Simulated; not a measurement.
A sheet of Nb2N under strain

A free-standing layer, 3 atoms in a cell of 3.115 × 3.115 Å at 120° (M2X type), 2.26 Å between its outer nuclei, built from a prototype, its stability not tested in these runs. The program: PBE+D3(BJ), PAW, 420 eV, 15×15×1 mesh. It is strained by x per cent equally along both axes, atoms relaxed; y is the tensile stress along x per length. The small cell can't ripple, as a free sheet would under compression.

| x (%) | y (N/m) | vacuum level over E_F (eV) |
| --- | --- | --- |
| -4.0 | -5.82 | 4.84 |
| -2.0 | -4.78 | 4.71 |
| 0.0 | 0.01 | 4.65 |
| 2.0 | 4.33 | 4.61 |
| 4.0 | 4.83 | 4.57 |
| 7.0 | ? | ? |

Q: Fit y = c1 x + c2 x² to the other rows, give the stiffness, and predict the missing row.

A: Least squares on the rows shown. y = 1.520 x − 0.03243 x². The stiffness C11 + C12 is 100 c1 = 152 N/m, and the parabola would peak at x = 23 %, far outside the rows, so that is no strength. The two rows next to zero alone give 228 N/m, the better figure for small strains. With a term in x³ added, the coefficient of x becomes 2.593, 71 % more, which shows how far this figure hangs on the form. At x = 7.0 the fit asked for gives 9.05 N/m. The run gave 5.94 N/m, so the fit is 3.11 N/m too high, 26 % of the span of the series, against an rms of 1.07 N/m on the fitted rows. The row lies outside the fitted range. With a term in x³ added, a fit to the same known rows predicts -10.49 N/m, which misses by about as much or more on the other side: the known rows don't fix the higher terms.

In the withheld run the vacuum level lies 4.73 eV over E_F. Spin polarisation was left out, and a magnetic state may lie lower.

Wall-clock times with 3 atoms in the input, where recorded: PBE+D3(BJ) relaxation (5 runs), 30 to 39 s each on one thread (processor not recorded); PBE+D3(BJ) cell relaxation, 76 s on one thread of Intel Xeon Platinum 8259CL (Skylake/Cascade Lake). Launch command of the longest: `dft run input.yaml --threads 1 --pin off --max-ram 2560MiB --backend cpu --events-out ev --progress --plain --runs-dir out`. Each time covers all that its run computed. Some hosts were shared with other jobs. The program was a development build.
